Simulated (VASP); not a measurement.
# B9H2N9 in VASP: notebook

One slab, B9H2N9, is run at these levels: PBE+D3(BJ); tasks: single point.

Everything below comes from runs of VASP 6.6.1. Logs are shortened: lines on timing, memory, paths and dates and some standing lists are left out, and cuts for length are marked.

## Step 1: The slab as given

The cell holds a slab with vacuum, 20 atoms: a = 7.530 Å, b = 7.530 Å, c = 12.000 Å, α = 90.00°, β = 90.00°, γ = 120.00°.

The cell was built by a generator and needn't be a form met in nature.

## Step 2: Single point, PBE+D3(BJ)

INCAR reads:

```
PREC = Accurate
ENCUT = 520
EDIFF = 1E-6
ISMEAR = 0
SIGMA = 0.05
LREAL = Auto
LASPH = True
NELM = 60
ALGO = Fast
ISIF = 2
LWAVE = False
LCHARG = False
GGA = PE
IVDW = 12
NBANDS = 53
```

KPOINTS reads:

```
regular mesh
0
Gamma
  2 2 1
```

POSCAR reads:

```
B9H2N9
1.0
    7.5300000000      0.0000000000      0.0000000000
   -3.7650000000      6.5211710000      0.0000000000
    0.0000000000      0.0000000000     12.0000000000
B N H
9 9 2
Direct
    0.0106719914      0.0331673560      0.0776501667
    0.0062558071      0.3627517205      0.0850806667
    0.0101095771      0.6878720095      0.1409117500
    0.3404290596      0.0259168177      0.0843288333
    0.3393799293      0.3627054098      0.0834367500
    0.3392685415      0.6970945862      0.0876240000
    0.6739042684      0.0290696257      0.0733582500
    0.6761758130      0.3618509620      0.0803832500
    0.6668386821      0.6917124240      0.0774538333
    0.2293378987      0.1398054122      0.0833271667
    0.2293186195      0.4735325910      0.0882291667
    0.2324828981      0.8081562345      0.0994205000
    0.5628276039      0.1392185545      0.0718061667
    0.5618684451      0.4726606617      0.0802815000
    0.5624361250      0.8062754373      0.0757295000
    0.8969866357      0.1390837627      0.0750835000
    0.8948000015      0.4698873868      0.0922471667
    0.8970750371      0.8016810171      0.0733900833
    0.9975873020      0.6806651750      0.2430005833
    0.9315023364      0.7402971031      0.0055902500
```

Potentials or basis: VASP PAW PBE potentials, release 64 (B, N, H).

On the command line:

```bash
> cat potpaw_PBE.64/B/POTCAR potpaw_PBE.64/N/POTCAR potpaw_PBE.64/H/POTCAR > POTCAR
> mpirun -np 1 vasp_std > vasp.out
```

OUTCAR:

```text
PREC = Accurate
   ENCUT = 520
   EDIFF = 1E-6
   ISMEAR = 0
   LREAL = Auto
   LASPH = True
   NELM = 60
   ISIF = 2
   GGA = PE
   IVDW = 12
 IVDW          = 12

 ion  position               nearest neighbor table
   1  0.011  0.033  0.078-  10 1.43  16 1.43  18 1.51
   2  0.006  0.363  0.085-  17 1.43  11 1.46  16 1.46
   3  0.010  0.688  0.141-  19 1.23  12 1.53  17 1.54  18 1.69
   4  0.340  0.026  0.084-  12 1.43  13 1.46  10 1.47
   5  0.339  0.363  0.083-  11 1.44  14 1.45  10 1.45
   6  0.339  0.697  0.088-  12 1.43  11 1.46  15 1.46
   7  0.674  0.029  0.073-  13 1.44  15 1.45  16 1.45
   8  0.676  0.362  0.080-  17 1.43  13 1.46  14 1.47
   9  0.667  0.692  0.077-  15 1.43  14 1.43  18 1.50
  10  0.229  0.140  0.083-   1 1.43   5 1.45   4 1.47
  11  0.229  0.474  0.088-   5 1.44   2 1.46   6 1.46
  12  0.232  0.808  0.099-   6 1.43   4 1.43   3 1.53
  13  0.563  0.139  0.072-   7 1.44   8 1.46   4 1.46
  14  0.562  0.473  0.080-   9 1.43   5 1.45   8 1.47
  15  0.562  0.806  0.076-   9 1.43   7 1.45   6 1.46
  16  0.897  0.139  0.075-   1 1.43   7 1.45   2 1.46
  17  0.895  0.470  0.092-   2 1.43   8 1.43   3 1.54
  18  0.897  0.802  0.073-  20 1.03   9 1.50   1 1.51   3 1.69
  19  0.998  0.681  0.243-   3 1.23
  20  0.932  0.740  0.006-  18 1.03

  LATTYP: Found a hexagonal cell.
 ALAT       =     7.5300000000
 C/A-ratio  =     1.5936254980

  Lattice vectors:

 A1 = (   7.5300000000,   0.0000000000,   0.0000000000)
 A2 = (  -3.7650000000,   6.5211710000,   0.0000000000)
 A3 = (   0.0000000000,   0.0000000000,  12.0000000000)

Analysis of symmetry for initial positions (statically):
=====================================================================
 Subroutine PRICEL returns:
 Original cell was already a primitive cell.

 Routine SETGRP: Setting up the symmetry group for a
 hexagonal supercell.

 Subroutine GETGRP returns: Found  1 space group operations
 (whereof  1 operations were pure point group operations)
 out of a pool of 24 trial point group operations.

The static configuration has the point symmetry C_1 .

Analysis of symmetry for dynamics (positions and initial velocities):
=====================================================================
 Subroutine PRICEL returns:
 Original cell was already a primitive cell.

 Routine SETGRP: Setting up the symmetry group for a
 hexagonal supercell.

 Subroutine GETGRP returns: Found  1 space group operations
 (whereof  1 operations were pure point group operations)
 out of a pool of 24 trial point group operations.

The dynamic configuration has the point symmetry C_1 .

 Subroutine INISYM returns: Found  1 space group operations
 (whereof  1 operations are pure point group operations),
 and found     1 'primitive' translations

----------------------------------------------------------------------------------------

                                     Primitive cell

  volume of cell :     589.2530

  direct lattice vectors                    reciprocal lattice vectors
     7.530000000  0.000000000  0.000000000     0.132802125  0.076673346  0.000000000
    -3.765000000  6.521171000  0.000000000     0.000000000  0.153346692  0.000000000
     0.000000000  0.000000000 12.000000000     0.000000000  0.000000000  0.083333333

  length of vectors
     7.530000000  7.529999748 12.000000000     0.153346687  0.153346692  0.083333333

  position of ions in fractional coordinates (direct lattice)
     0.010671991  0.033167356  0.077650167
     0.006255807  0.362751721  0.085080667
     0.010109577  0.687872009  0.140911750
     0.340429060  0.025916818  0.084328833
     0.339379929  0.362705410  0.083436750
     0.339268541  0.697094586  0.087624000
[... 12 lines left out ...]
     0.997587302  0.680665175  0.243000583
     0.931502336  0.740297103  0.005590250

  ion indices of the primitive-cell ions
   primitive index   ion index
                 1           1
                 2           2
                 3           3
                 4           4
                 5           5
                 6           6
[... 12 lines left out ...]
                19          19
                20          20

----------------------------------------------------------------------------------------

 KPOINTS: regular mesh

Automatic generation of k-mesh.
 Grid dimensions read from file:
 generate k-points for:    2    2    1

 Generating k-lattice:

  Cartesian coordinates                     Fractional coordinates (reciprocal lattice)
     0.066401062  0.038336673  0.000000000     0.500000000 -0.000000000  0.000000000
     0.000000000  0.076673346  0.000000000     0.000000000  0.500000000  0.000000000
     0.000000000  0.000000000  0.083333333     0.000000000  0.000000000  1.000000000

  Length of vectors
     0.076673343  0.076673346  0.083333333

  Shift w.r.t. Gamma in fractional coordinates (k-lattice)
     0.000000000  0.000000000  0.000000000

 Subroutine IBZKPT returns following result:
 ===========================================

 Found      4 irreducible k-points:

 Following reciprocal coordinates:
            Coordinates               Weight
  0.000000  0.000000  0.000000      1.000000
  0.500000  0.000000  0.000000      1.000000
  0.000000  0.500000  0.000000      1.000000
  0.500000  0.500000  0.000000      1.000000
   k-points           NKPTS =      4   k-points in BZ     NKDIM =      4   number of bands    NBANDS=     53
   number of dos      NEDOS =    301   number of ions     NIONS =     20
   total plane-waves  NPLWV = 282240
   dimension x,y,z NGX =    56 NGY =   56 NGZ =   90
   dimension x,y,z NGXF=   112 NGYF=  112 NGZF=  180
   ions per type =               9   9   2
   NGX,Y,Z   is equivalent  to a cutoff of  12.36, 12.36, 12.47 a.u.
   NGXF,Y,Z  is equivalent  to a cutoff of  24.73, 24.73, 24.94 a.u.
 SYSTEM =  unknown system
   PREC   = accura    normal or accurate (medium, high low for compatibility)
   ISTART =      0    job   : 0-new  1-cont  2-samecut
   ICHARG =      2    charge: 1-file 2-atom 10-const
   ISPIN  =      1    spin polarized calculation?
   LNONCOLLINEAR =      F non collinear calculations
   LSORBIT =      F    spin-orbit coupling
   LASPH  =      T    aspherical Exc in radial PAW
   ENCUT  =  520.0 eV  38.22 Ry    6.18 a.u.  14.00 14.00 22.31*2*pi/ulx,y,z
   NELM   =     60;   NELMIN=  2; NELMDL= -5     # of ELM steps
   EDIFF  = 0.1E-05   stopping-criterion for ELM
   LREAL  =      T    real-space projection
   EDIFFG = 0.1E-04   stopping-criterion for IOM
   NSW    =      0    number of steps for IOM
   IBRION =     -1    ionic relax: 0-MD 1-quasi-New 2-CG
   NFREE  =      0    steps in history (QN), initial steepest desc. (CG)
   ISIF   =      2    stress and relaxation
   ISYM   =      2    0-nonsym 1-usesym 2-fastsym
   POTIM  = 0.5000    time-step for ionic-motion
   TEBEG  =    0.0;   TEEND  =   0.0 temperature during run
   PSTRESS=    0.0 pullay stress
   NELECT =      74.0000    total number of electrons
   NUPDOWN=      -1.0000    fix difference up-down
   EMIN   =  10.00;   EMAX   =-10.00  energy-range for DOS
   EFERMI =   0.00;   METHOD = LEGACY
   ISMEAR =     0;   SIGMA  =   0.05  broadening in eV -4-tet -1-fermi 0-gaus
   EFERMI_NEDOS =   21; number of points for ismear=-14 and -15
   IALGO  =     68    algorithm
   IMIX   =      4    mixing-type and parameters
     AMIX     =   0.40;   BMIX     =  1.00
     AMIX_MAG =   1.60;   BMIX_MAG =  1.00
  volume/ion in A,a.u.               =      29.46       198.82
  Fermi-wavevector in a.u.,A,eV,Ry     =   0.819819  1.549234  9.144526  0.672104
  Thomas-Fermi vector in A             =   1.930692
   LORBIT       =      0    0 simple, 1 ext, 2 COOP (PROOUT), +10 PAW based schemes
   GGA     = PE    functional components
   LHFCALC =     F    Hartree Fock is set to
   AEXX    =    0.0000 exact exchange contribution
   IVDW    =    12    specifies the selected vdW correction
   LEPSILON=     F    determine dielectric tensor
   LRPA    =     F    only Hartree local field effects (RPA)
 non-spin polarized calculation
 RMM-DIIS sequential band-by-band and
 Gauss-broadening in eV      SIGMA  =   0.05
  energy-cutoff  :      520.00
  volume of cell :      589.25
 maximum number of plane-waves:     15874
   NGX = 29   NGY = 29   NGZ = 45

 number of electron      73.9999998 magnetization

 Free energy of the ion-electron system (eV)
  ---------------------------------------------------
  ext. energy  EPLUGINS =         0.00000000
  ---------------------------------------------------
  free energy    TOTEN  =      -163.37335853 eV

  energy without entropy =     -163.37335853  energy(sigma->0) =     -163.37335853

 E-fermi :  -2.9436     XC(G=0):  -3.6698

 val. band max:       -3.2168359620   @ k =   0.5000   0.5000   0.0000
 cond. band min:       0.6224619516   @ k =   0.5000   0.5000   0.0000
 fundamental gap:      3.8392979136
 Fermi energy:        -2.9436044491

 k-point     1 :       0.0000    0.0000    0.0000
  band No.  band energies     occupation
      1     -21.4666      2.00000
      2     -20.1337      2.00000
      3     -19.4045      2.00000
      4     -19.3601      2.00000
      5     -19.1758      2.00000
      6     -19.0364      2.00000
[... 41 lines left out ...]
     48       3.7197      0.00000
     49       4.1176      0.00000

 k-point     2 :       0.5000    0.0000    0.0000
  band No.  band energies     occupation
      1     -21.2122      2.00000
      2     -20.6316      2.00000
      3     -19.9566      2.00000
      4     -19.5983      2.00000
      5     -18.7202      2.00000
      6     -18.2581      2.00000
[... 41 lines left out ...]
     48       3.6208      0.00000
     49       3.7244      0.00000

 k-point     3 :       0.0000    0.5000    0.0000
  band No.  band energies     occupation
      1     -21.2074      2.00000
      2     -20.6395      2.00000
      3     -19.9632      2.00000
      4     -19.5866      2.00000
      5     -18.7257      2.00000
      6     -18.2706      2.00000
[... 41 lines left out ...]
     48       3.6363      0.00000
     49       3.7363      0.00000

 k-point     4 :       0.5000    0.5000    0.0000
  band No.  band energies     occupation
      1     -21.2282      2.00000
      2     -20.5721      2.00000
      3     -19.9824      2.00000
      4     -19.6726      2.00000
      5     -18.6209      2.00000
      6     -18.3285      2.00000
[... 41 lines left out ...]
     48       3.6783      0.00000
     49       3.8209      0.00000
 [bands above 49 left out]

------------------------ aborting loop because EDIFF is reached ----------------------------------------

 Edisp (eV)   -1.50254

 E8    (eV) :    -0.4714

  FORCE on cell =-STRESS in cart. coord.  units (eV):
  Direction    XX          YY          ZZ          XY          YZ          ZX
  --------------------------------------------------------------------------------------
  -------------------------------------------------------------------------------------
  Total      -0.38677    -0.16377    -0.23297     0.85460     0.23162    -0.60875
  in kB      -1.05164    -0.44530    -0.63344     2.32365     0.62978    -1.65520
  external pressure =       -0.71 kB  Pullay stress =        0.00 kB

 VOLUME and BASIS-vectors are now :
 -----------------------------------------------------------------------------
  energy-cutoff  :      520.00
  volume of cell :      589.25
      direct lattice vectors                 reciprocal lattice vectors
     7.530000000  0.000000000  0.000000000     0.132802125  0.076673346  0.000000000
    -3.765000000  6.521171000  0.000000000     0.000000000  0.153346692  0.000000000
     0.000000000  0.000000000 12.000000000     0.000000000  0.000000000  0.083333333

 POSITION                                       TOTAL-FORCE (eV/Angst)
 -----------------------------------------------------------------------------------
     -0.04452      0.21629      0.93180         0.021060     -0.057029     -0.123534
     -1.31865      2.36557      1.02097         0.033631     -0.067141      0.008822
     -2.51371      4.48573      1.69094         0.018220     -0.038923     -0.071855
      2.46585      0.16901      1.01195         0.033618     -0.031319      0.039651
      1.18994      2.36526      1.00124         0.039683     -0.053994      0.020462
     -0.06987      4.54587      1.05149         0.039978     -0.064568      0.024950
[... 12 lines left out ...]
      4.94913      4.43873      2.91601        -0.408277      0.387547     -0.201921
      4.22699      4.82760      0.06708        -0.186488      0.537643     -0.543204
 -----------------------------------------------------------------------------------
    total drift:                                0.005192     -0.003948     -0.000583

  FREE ENERGIE OF THE ION-ELECTRON SYSTEM (eV)
  ---------------------------------------------------
  free  energy   TOTEN  =      -164.8758935979 eV

  energy  without entropy=     -164.8758935979  energy(sigma->0) =     -164.87589360
```

It took 2.8 min on 1 thread of Intel Xeon 6975P-C (Granite Rapids), shared host; peak memory 0.6 GiB.

What came out:

```yaml
Free_energy: -164.8759 eV
Largest_force: 0.787 eV/Å
Band_gap_on_the_k_mesh: 3.84 eV, direct
Dispersion_energy_per_atom: -0.075 eV
```

Forces on the atoms (eV/Å):
```
B    0.021 -0.057 -0.124
B    0.034 -0.067  0.009
B    0.018 -0.039 -0.072
B    0.034 -0.031  0.040
B    0.040 -0.054  0.020
B    0.040 -0.065  0.025
B    0.041 -0.036  0.069
B    0.032 -0.050  0.091
B    0.020 -0.052  0.123
N    0.049 -0.040 -0.007
N    0.039 -0.051 -0.004
N    0.035 -0.058 -0.007
N    0.025 -0.040  0.105
N    0.029 -0.048  0.079
N    0.032 -0.064  0.082
N    0.028 -0.054  0.037
N    0.023 -0.046  0.056
N    0.055 -0.073  0.223
H   -0.408  0.388 -0.202
H   -0.186  0.538 -0.543
```

Levels at points of the mesh, in eV from the valence-band top:
```
           k point  band 33  band 34  band 35  band 36  band 37  band 38  band 39  band 40  band 41  band 42
(0.00, 0.00, 0.00)    -1.64    -1.61    -1.32    -0.22    -0.19     4.21     4.27     4.58     5.42     5.71
(0.50, 0.00, 0.00)    -2.02    -1.48    -1.38    -0.91    -0.23     4.23     4.56     4.98     5.02     5.10
(0.00, 0.50, 0.00)    -2.02    -1.47    -1.39    -0.92    -0.22     4.24     4.43     4.98     5.06     5.12
(0.50, 0.50, 0.00)    -2.06    -1.43    -1.33    -1.08     0.00     3.84     4.82     4.94     4.98     5.14
```

Caveat: the k mesh is coarse (spacing up to 0.48 Å⁻¹), so the values aren't converged. PBE gaps usually lie below the measured ones, often by a third to a half.

[end of part 1 of 2]
